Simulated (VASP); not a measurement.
# GaAs (Amm2) in VASP: convergence with k mesh

Aim: find how far k mesh must go before the results for GaAs settle, at PBE. This setting moves, with any that are tied to it; all else stays.

Everything below comes from runs of VASP 6.6.1. Logs are shortened: lines on timing, memory, paths and dates and some standing lists are left out, and cuts for length are marked.

## 1. The structure

It takes space group Amm2 (No. 38, orthorhombic). Conventional cell: a = 5.456 Å, b = 4.909 Å, c = 4.154 Å, α = 90.00°, β = 90.00°, γ = 90.00°. Ga (site symmetry mm2) has 1 As at 1.84 Å as nearest neighbours. As (site symmetry mm2) has 1 Ga at 1.84 Å as nearest neighbours.

The cell was built by a generator and needn't be a form met in nature.

## 2. With k mesh 1 × 2 × 2

INCAR reads:

```
SYSTEM = GaAs
PREC = Accurate ; ENCUT = 520
EDIFF = 1E-6 ; ISMEAR = 0
SIGMA = 0.02 ; LREAL = .False.
LASPH = .True. ; NELM = 60
ALGO = Normal ; ISIF = 2
LWAVE = .False. ; LCHARG = .False.
GGA = PE ; NBANDS = 16
```

KPOINTS reads:

```
Automatic mesh
0
Gamma
  1 2 2
  0 0 0
```

POSCAR reads:

```
GaAs
1.0
    5.4563277200      0.0000000000      0.0000000000
    0.0000000000      2.4542578700      2.0771624700
    0.0000000000     -2.4542578700      2.0771624700
Ga As
1 1
Direct
    0.0000000000      0.1380064600      0.1380064600
    0.0000000000      0.6942999900      0.6942999900
```

Potentials or basis: VASP PAW PBE potentials, release 64 (Ga_d, As).

The run is started by

```sh
> cat potpaw_PBE.64/Ga_d/POTCAR potpaw_PBE.64/As/POTCAR > POTCAR
> mpirun -np 1 vasp_std > vasp.out
```

OUTCAR:

```text
SYSTEM = GaAs
   PREC = Accurate
   ENCUT = 520
   EDIFF = 1E-6
   ISMEAR = 0
   LREAL = .False.
   LASPH = .True.
   NELM = 60
   ISIF = 2
   GGA = PE

 Found      3 irreducible k-points:

 Following reciprocal coordinates:
            Coordinates               Weight
  0.000000  0.000000  0.000000      1.000000
  0.000000  0.500000 -0.000000      2.000000
  0.000000  0.500000  0.500000      1.000000
   k-points           NKPTS =      3   k-points in BZ     NKDIM =      3   number of bands    NBANDS=     16
   number of dos      NEDOS =    301   number of ions     NIONS =      2
   total plane-waves  NPLWV =  24192
   dimension x,y,z NGX =    42 NGY =   24 NGZ =   24
   dimension x,y,z NGXF=    84 NGYF=   48 NGZF=   48
   ions per type =               1   1
   NGX,Y,Z   is equivalent  to a cutoff of  12.80, 12.41, 12.41 a.u.
   NGXF,Y,Z  is equivalent  to a cutoff of  25.59, 24.82, 24.82 a.u.
 SYSTEM =  GaAs
   PREC   = accura    normal or accurate (medium, high low for compatibility)
   ISTART =      0    job   : 0-new  1-cont  2-samecut
   ICHARG =      2    charge: 1-file 2-atom 10-const
   ISPIN  =      1    spin polarized calculation?
   LNONCOLLINEAR =      F non collinear calculations
   LSORBIT =      F    spin-orbit coupling
   LASPH  =      T    aspherical Exc in radial PAW
   ENCUT  =  520.0 eV  38.22 Ry    6.18 a.u.  10.15  5.98  5.98*2*pi/ulx,y,z
   NELM   =     60;   NELMIN=  2; NELMDL= -5     # of ELM steps
   EDIFF  = 0.1E-05   stopping-criterion for ELM
   LREAL  =      F    real-space projection
   EDIFFG = 0.1E-04   stopping-criterion for IOM
   NSW    =      0    number of steps for IOM
   IBRION =     -1    ionic relax: 0-MD 1-quasi-New 2-CG
   NFREE  =      0    steps in history (QN), initial steepest desc. (CG)
   ISIF   =      2    stress and relaxation
   ISYM   =      2    0-nonsym 1-usesym 2-fastsym
[... 32 lines left out ...]

 Free energy of the ion-electron system (eV)
  ---------------------------------------------------
  ext. energy  EPLUGINS =         0.00000000
  ---------------------------------------------------
  free energy    TOTEN  =        -1.23428430 eV

  energy without entropy =       -1.22588101  energy(sigma->0) =       -1.23008266

 E-fermi :   3.4629     XC(G=0):  -7.8722

 val. band max:        2.4777325105   @ k =   0.0000   0.0000   0.0000
 cond. band min:       3.4678386777   @ k =   0.0000   0.5000  -0.0000
 fundamental gap:      0.9901061672
 Fermi energy:         3.4628974352

 k-point     1 :       0.0000    0.0000    0.0000
  band No.  band energies     occupation
      1     -14.6562      2.00000
      2     -13.9500      2.00000
      3     -13.6647      2.00000
      4     -13.6548      2.00000
      5     -13.4407      2.00000
      6     -11.5742      2.00000
[... 34 lines left out ...]
      3     -13.6951      2.00000
      4     -13.4992      2.00000
      5     -13.4682      2.00000
      6      -7.2942      2.00000
[... 8 lines left out ...]
     15      11.0239      0.00000
     16      13.1667      0.00000

------------------------ aborting loop because EDIFF is reached ----------------------------------------

  FORCE on cell =-STRESS in cart. coord.  units (eV):
  Direction    XX          YY          ZZ          XY          YZ          ZX
  --------------------------------------------------------------------------------------
  -------------------------------------------------------------------------------------
  Total        2.5120508      3.1100193     35.3380465      0.0000000      0.0000000      0.0000000
  in kB       72.3465629     89.5679344   1017.7286910      0.0000000      0.0000000      0.0000000
  external PRESSURE =     393.2143961 kB  Pullay stress =       0.0000000 kB

 VOLUME and BASIS-vectors are now :
 -----------------------------------------------------------------------------
  energy-cutoff  :      520.00
  volume of cell :       55.63
      direct lattice vectors                 reciprocal lattice vectors
     5.456327720  0.000000000  0.000000000     0.183273449  0.000000000  0.000000000
     0.000000000  2.454257870  2.077162470     0.000000000  0.203727573  0.240712995
     0.000000000 -2.454257870  2.077162470     0.000000000 -0.203727573  0.240712995

 POSITION                                       TOTAL-FORCE (eV/Angst)
 -----------------------------------------------------------------------------------
      0.00000      0.00000      0.57332         0.000000      0.000000     13.218821
      0.00000      0.00000      2.88435         0.000000      0.000000    -13.218821
 -----------------------------------------------------------------------------------
    total drift:                               -0.000000     -0.000001     -0.000540

  FREE ENERGIE OF THE ION-ELECTRON SYSTEM (eV)
  ---------------------------------------------------
  free  energy   TOTEN  =        -1.2342843023 eV

  energy  without entropy=       -1.2258810139  energy(sigma->0) =       -1.23008266
```

OSZICAR:

```text
N       E                     dE             d eps       ncg     rms          rms(c)
DAV:   1     0.107984396474E+03    0.10798E+03   -0.77333E+03    96   0.146E+03
DAV:   2     0.749311622984E+01   -0.10049E+03   -0.95159E+02   112   0.339E+02
DAV:   3    -0.171296749381E+01   -0.92061E+01   -0.91852E+01   112   0.752E+01
[... 14 lines left out ...]
DAV:  18    -0.123432136132E+01    0.70074E-05   -0.29914E-05   112   0.369E-02    0.924E-02
DAV:  19    -0.123428537023E+01    0.35991E-04   -0.98373E-06   112   0.268E-02    0.193E-02
DAV:  20    -0.123429253902E+01   -0.71688E-05   -0.28163E-06   128   0.142E-02    0.445E-02
DAV:  21    -0.123428362967E+01    0.89093E-05   -0.12905E-06   104   0.967E-03    0.766E-04
DAV:  22    -0.123428430227E+01   -0.67260E-06   -0.11679E-07    72   0.346E-03
   1 F= -.12342843E+01 E0= -.12300827E+01  d E =-.840329E-02
```

stdout:

```text
POSCAR found type information on POSCAR GaAs
 POSCAR found :  2 types and       2 ions
 scaLAPACK will be used
 LDA part: xc-table for (Slater+PW92), standard interpolation
 POSCAR, INCAR and KPOINTS ok, starting setup
 FFT: planning ... GRIDC
 FFT: planning ... GRID_SOFT
 FFT: planning ... GRID
 WAVECAR not read
 entering main loop
```

Wall time 7.9 s (1 thread of Intel Xeon Platinum 8488C (Sapphire Rapids), shared host); peak memory 0.15 GiB.

What came out:

```yaml
Free_energy: -1.2343 eV
Pressure: 39.3 GPa
Largest_force: 13.219 eV/Å
Band_gap_on_the_k_mesh: none (metal or under the smearing width)
```

## 3. With k mesh 2 × 3 × 3

INCAR is that of step 2.

KPOINTS reads:

```
Automatic mesh
0
Gamma
  2 3 3
  0 0 0
```

POSCAR is that of step 2.

Potentials or basis: VASP PAW PBE potentials, release 64 (Ga_d, As).

The run is started by

```sh
> cat potpaw_PBE.64/Ga_d/POTCAR potpaw_PBE.64/As/POTCAR > POTCAR
> mpirun -np 1 vasp_std > vasp.out
```

Wall time 8.1 s (1 thread of Intel Xeon Platinum 8488C (Sapphire Rapids), shared host); peak memory 0.15 GiB.

What came out:

```
Free energy            : -3.0389 eV
Pressure               : 37.9 GPa
Largest force          : 13.116 eV/Å
Band gap on the k mesh : none (metal or under the smearing width)
```

## 4. With k mesh 2 × 4 × 4

INCAR is that of step 3.

KPOINTS reads:

```
Automatic mesh
0
Gamma
  2 4 4
  0 0 0
```

POSCAR is that of step 3.

The run is started by

```sh
> cat potpaw_PBE.64/Ga_d/POTCAR potpaw_PBE.64/As/POTCAR > POTCAR
> mpirun -np 1 vasp_std > vasp.out
```

It took 11 s on 1 thread of Intel Xeon Platinum 8488C (Sapphire Rapids), shared host; peak memory 0.16 GiB.

Results:

- Free energy: -3.0909 eV
- Pressure: 36.7 GPa
- Largest force: 12.854 eV/Å
- Band gap on the k mesh: none (metal or under the smearing width)

## 5. With k mesh 3 × 5 × 5

INCAR is that of step 4.

KPOINTS reads:

```
Automatic mesh
0
Gamma
  3 5 5
  0 0 0
```

POSCAR is that of step 4.

The run is started by

```sh
> cat potpaw_PBE.64/Ga_d/POTCAR potpaw_PBE.64/As/POTCAR > POTCAR
> mpirun -np 1 vasp_std > vasp.out
```

It took 13 s on 1 thread of Intel Xeon Platinum 8488C (Sapphire Rapids), shared host; peak memory 0.16 GiB.

Results:

```yaml
Free_energy: -3.4154 eV
Pressure: 38.3 GPa
Largest_force: 12.728 eV/Å
Band_gap_on_the_k_mesh: none (metal or under the smearing width)
```

## 6. With k mesh 4 × 6 × 6

INCAR is that of step 5.

KPOINTS reads:

```
Automatic mesh
0
Gamma
  4 6 6
  0 0 0
```

POSCAR is that of step 5.

Potentials or basis: VASP PAW PBE potentials, release 64 (Ga_d, As).

The run is started by

```sh
> cat potpaw_PBE.64/Ga_d/POTCAR potpaw_PBE.64/As/POTCAR > POTCAR
> mpirun -np 1 vasp_std > vasp.out
```

Wall time 20 s (1 thread of Intel Xeon Platinum 8488C (Sapphire Rapids), shared host); peak memory 0.17 GiB.

Results:

| Item | Value |
| --- | --- |
| Free energy | -3.4864 eV |
| Pressure | 38.7 GPa |
| Largest force | 12.661 eV/Å |
| Band gap on the k mesh | none (metal or under the smearing width) |

## 7. With k mesh 5 × 8 × 8

INCAR is that of step 6.

KPOINTS reads:

```
Automatic mesh
0
Gamma
  5 8 8
  0 0 0
```

POSCAR is that of step 6.

The run is started by

```sh
> cat potpaw_PBE.64/Ga_d/POTCAR potpaw_PBE.64/As/POTCAR > POTCAR
> mpirun -np 1 vasp_std > vasp.out
```

Wall time 36 s (1 thread of Intel Xeon Platinum 8488C (Sapphire Rapids), shared host); peak memory 0.2 GiB.

What came out:

```
Free energy            : -3.3843 eV
Pressure               : 38.9 GPa
Largest force          : 12.611 eV/Å
Band gap on the k mesh : none (metal or under the smearing width)
```

## 8. With k mesh 6 × 10 × 10

INCAR is that of step 7.

KPOINTS reads:

```
Automatic mesh
0
Gamma
  6 10 10
  0 0 0
```

POSCAR is that of step 7.

The run is started by

```sh
> cat potpaw_PBE.64/Ga_d/POTCAR potpaw_PBE.64/As/POTCAR > POTCAR
> mpirun -np 1 vasp_std > vasp.out
```

Wall time 51 s (1 thread of Intel Xeon Platinum 8488C (Sapphire Rapids), shared host); peak memory 0.24 GiB.

What came out:

| Property | Result |
| --- | --- |
| Free energy | -3.3846 eV |
| Pressure | 38.8 GPa |
| Largest force | 12.657 eV/Å |
| Band gap on the k mesh | none (metal or under the smearing width) |

## 9. With k mesh 7 × 12 × 12

INCAR is that of step 8.

KPOINTS reads:

```
Automatic mesh
0
Gamma
  7 12 12
  0 0 0
```

POSCAR is that of step 8.

Potentials or basis: VASP PAW PBE potentials, release 64 (Ga_d, As).

The run is started by

```sh
> cat potpaw_PBE.64/Ga_d/POTCAR potpaw_PBE.64/As/POTCAR > POTCAR
> mpirun -np 1 vasp_std > vasp.out
```

Wall time 68 s (1 thread of Intel Xeon Platinum 8488C (Sapphire Rapids), shared host); peak memory 0.27 GiB.

What came out:

```
Free energy            : -3.3879 eV
Pressure               : 38.6 GPa
Largest force          : 12.700 eV/Å
Band gap on the k mesh : none (metal or under the smearing width)
```

## 10. With k mesh 8 × 14 × 14

INCAR is that of step 9.

KPOINTS reads:

```
Automatic mesh
0
Gamma
  8 14 14
  0 0 0
```

POSCAR is that of step 9.

The run is started by

```sh
> cat potpaw_PBE.64/Ga_d/POTCAR potpaw_PBE.64/As/POTCAR > POTCAR
> mpirun -np 1 vasp_std > vasp.out
```

It took 2.7 min on 1 thread of Intel Xeon Platinum 8488C (Sapphire Rapids), shared host; peak memory 0.37 GiB.

It converged, with:

* Free energy: -3.3969 eV
* Pressure: 38.6 GPa
* Largest force: 12.651 eV/Å
* Band gap on the k mesh: none (metal or under the smearing width)

## 11. Result

```csv
k mesh,"energy less the tightest run, at zero smearing (meV/atom)",pressure (GPa),largest force (eV/Å),SCF cycles,CPU time (s),peak memory (GiB)
1 × 2 × 2,1083.30,39.32,13.219,22,7.5,0.15
2 × 3 × 3,180.02,37.94,13.116,14,7.6,0.15
2 × 4 × 4,152.88,36.71,12.854,14,10,0.16
3 × 5 × 5,-9.34,38.26,12.728,14,12,0.16
4 × 6 × 6,-44.84,38.65,12.661,14,19,0.17
5 × 8 × 8,6.19,38.85,12.611,14,36,0.2
6 × 10 × 10,6.32,38.81,12.657,14,50,0.24
7 × 12 × 12,4.52,38.57,12.700,14,67,0.27
8 × 14 × 14,0.00,38.63,12.651,15,160,0.37
```

Against the tightest run, the pressure stays within 0.1 GPa from 7 × 12 × 12 on. Not settled before the last step: the energy (to 1 meV/atom), the largest force (to 0.005 eV/Å). Meshes of other sizes hit other points, so gaps and Fermi surfaces needn't settle smoothly. The tightest run that finished is the yardstick and may itself not be fully converged.

Caveats: the pressure on the cell as given is tens of GPa; this functional lacks dispersion, which binds the layers, so the pressure and a relaxed spacing across them are unreliable; forces of over 1 eV/Å show positions far from the minimum, so gaps and moduli don't describe the material at rest.
